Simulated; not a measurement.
All numbers below come from DFT PBE, scalar-relativistic, plane waves, PAW. All cells share a 420 eV cutoff and Γ-centred k meshes spaced at most about 0.3 Å⁻¹ (about 0.25 or finer for metals, 2π included). No spin polarisation.

These are static total energies at zero pressure.

Question: Which of these relaxed structures of Sc5Mo is the lowest in energy?
A.

```xyz
6
Lattice="3.2074 0.0000 0.0000 -1.6037 2.7777 0.0000 0.0000 0.0000 15.1780" Properties=species:S:1:pos:R:3 pbc="T T T"
Sc    1.6037    0.9259   12.9563
Sc    0.0000    0.0000   10.2066
Sc    1.6037    0.9259    7.5890
Sc    0.0000    0.0000    4.9714
Sc    1.6037    0.9259    2.2217
Mo    0.0000    0.0000    0.0000
```

B.

```xyz
12
Lattice="3.2374 0.0000 0.0000 0.0000 3.2374 0.0000 0.0000 0.0000 26.1957" Properties=species:S:1:pos:R:3 pbc="T T T"
Sc    0.0000    1.6187    2.4763
Sc    1.6187    0.0000    4.9794
Sc    1.6187    0.0000   23.7194
Sc    0.0000    1.6187   21.2163
Sc    1.6187    0.0000   18.9383
Sc    0.0000    1.6187   16.5995
Sc    1.6187    0.0000   14.2623
Sc    0.0000    1.6187    7.2574
Sc    1.6187    0.0000    9.5962
Sc    0.0000    1.6187   11.9334
Mo    1.6187    0.0000    0.6937
Mo    0.0000    1.6187   25.5020
```

Answer: B. The other, A, lies 132 meV/atom higher. Forms: B P4/nmm; A P-6m2. Counting all near atoms (those within 1.25 times the shortest distance at each site; a plus sign parts nearer from farther groups; a slash parts the counts of unlike sites): B has Sc 12/13, Mo 13; A has Sc 12/3+9, Mo 6+6. Both come from invented guesses. Even the lowest of the cells shown lies +0.04 eV/atom against the elements.

Cells relaxed within their symmetry can be saddle points. Some structure types and database cells were kept out of the candidates from the start, so a known form may be missing.
